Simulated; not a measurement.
An input:

```yaml
crystal:
  lattice:
    - [4.4537085845, 0.0, 0.0]
    - [-2.2268542923, 3.8570247752, 0.0]
    - [0.0, 0.0, 2.7697872733]
  atoms:
    - { symbol: Ti, position: [0.0, 1.0, 0.0] }
    - { symbol: Ti, position: [0.3333333333, 0.6666666667, 0.5] }
    - { symbol: Ti, position: [0.6666666667, 0.3333333333, 0.5] }
hamiltonian:
  xc: lda
  pseudopotentials:
    kind: paw
    paw:
      Ti: "pseudopotentials/Ti.paw"
basis:
  ecutwfc: 420
  fft_grid_basis: typed
kpoints:
  mp_grid: { grid: [11, 11, 15], shift: [0, 0, 0] }
magnetization:
  spin_polarized: false
scf:
  occupations: { method: fermi_dirac, width: 0.1 }
```

Terminal output

```
Warning: the record states the generating functional pbe (its physics header spells it `PBE`), which answers neither for hamiltonian.xc's functional nor for the lda family's — results may be inconsistent (PPs are generated against a specific XC)
Engine: dft, aarch64-unknown-linux-gnu
Pseudopotentials: kind: paw
Pseudopotential: Ti, paw, valence charge 12, recommended cutoff 420 eV (normal) 
Functional definition: SPW92
  exchange = slater_x
  correlation = pw_c
Crystal: 3 atoms, lattice volume = 47.580 Å³
Basis set: ecut = 420 eV, 939 PW (Γ)
Bands: 22, of which v1, the nominal top of the filled ones, is band 18 counted from 1 (17 counted from 0)
Symmetry: 24 space group operations
Space group: P6/mmm (ITA 191), of the structure as read, at distance tolerance 3.6e-5 Å
k-points: 128 of 1815
Non-local potential: Ti, projectors of the file, l = 0: 3, l = 1: 2, l = 2: 3, l = 3: 1
PAW form: soft (Blöchl's): semilocal exchange-correlation on the pseudo side does not see the compensation charge
PAW frozen core: Ti, regenerated for the run's functional, and the local potential with it (the file was generated under x = pbe(κ = 0.804, μ = 0.2195149727645171), c = pbe(β = 0.06672455060314922))
PAW one-centre angular grid: Ti, 590 points (default); XC on 64 Gauss nodes
Initial density: superposition of atomic densities (neutral atoms: chi_scale 0, normalization atom), corrected by the library's trained network
Initial wavefunctions: pseudopotential atomic-orbital guess
Functional: x = slater, c = lda
SCF iter   1: F=—  HF=-7351.037530 eV  |F-HF|=—  |Δ(HF+E_count)|=         —  Δρ=1.07e-2  dr2=4.91e-2  ethr=1.77e-3  ⟨swp⟩=4.1  Hψ=9625  notcnv=0
SCF iter   2: F=—  HF=-7351.027699 eV  |F-HF|=—  |Δ(HF+E_count)|=   9.83e-3  Δρ=5.65e-3  dr2=1.68e-2  ethr=1.36e-4  ⟨swp⟩=1.1  Hψ=3857  notcnv=0
SCF iter   3: F=—  HF=-7351.023903 eV  |F-HF|=—  |Δ(HF+E_count)|=   3.80e-3  Δρ=4.43e-4  dr2=5.33e-5  ethr=4.66e-5  ⟨swp⟩=2.0  Hψ=3507  notcnv=0
SCF iter   4: F=—  HF=-7351.023918 eV  |F-HF|=—  |Δ(HF+E_count)|=   1.49e-5  Δρ=1.91e-4  dr2=1.77e-5  ethr=1.48e-7  ⟨swp⟩=2.0  Hψ=5365  notcnv=0
SCF iter   5: F=—  HF=-7351.023913 eV  |F-HF|=—  |Δ(HF+E_count)|=   4.56e-6  Δρ=3.25e-5  dr2=3.38e-7  ethr=4.91e-8  ⟨swp⟩=3.0  Hψ=5908  notcnv=0
SCF iter   6: F=-7351.023913 eV  HF=-7351.023913 eV  |F-HF|=6.36e-8  |Δ(HF+E_count)|=   2.49e-7  Δρ=1.02e-5  dr2=8.51e-8  ethr=2.78e-10  ⟨swp⟩=2.0  Hψ=5692  notcnv=0
SCF 1 converged in 6 iterations: F = -7351.023913 eV  dr2 = 8.51e-8
SCF converged after 6 iterations
Free energy (F): -7351.023913 eV
Harris-Foulkes:  -7351.023913 eV  (|F-HF|=6.36e-8)
Internal energy: -7350.923851 eV  (E = F + TS)
E sigma→0 (E₀):  -7350.973882 eV
Entropy (-TS):   -0.100063 eV (-33.354 meV/atom)
Fermi energy:    14.403601 eV
--- Per-component energies (eV) ---
  E_band       = -420.554855
  E_kinetic    = 823.673072
  E_local      = -2310.670647  (includes V_loc(G=0)·N_el)
  E_nonlocal   = 37.223246
  E_hartree    = 956.885446
  E_xc         = -291.881521
  E_vxc        = -367.414079  (∫ρ·V_xc dr)
  E_paw        = -2998.286508  (= ΣΔE_a)
  E_vpaw       = -517.139693  (= ΣTr[D̂ρ^β])
  E_aug_tail   = 0.000275  (compensation charges beyond the density's cutoff)
  E_ewald      = -3568.845065
  E_core_change = 0.977851  (= ΣΔE_core)
  E_smearing   = -0.100063  (= −TS)
  E_closure    = 0.000000  (closes the sum)
  Σ components = -7351.023913   (vs F -7351.023913, Δ=0.00e0)
```

The run behind this (3 atoms in its input) took 3.1 s of wall time on 2 threads (processor not recorded). The program was a development build.
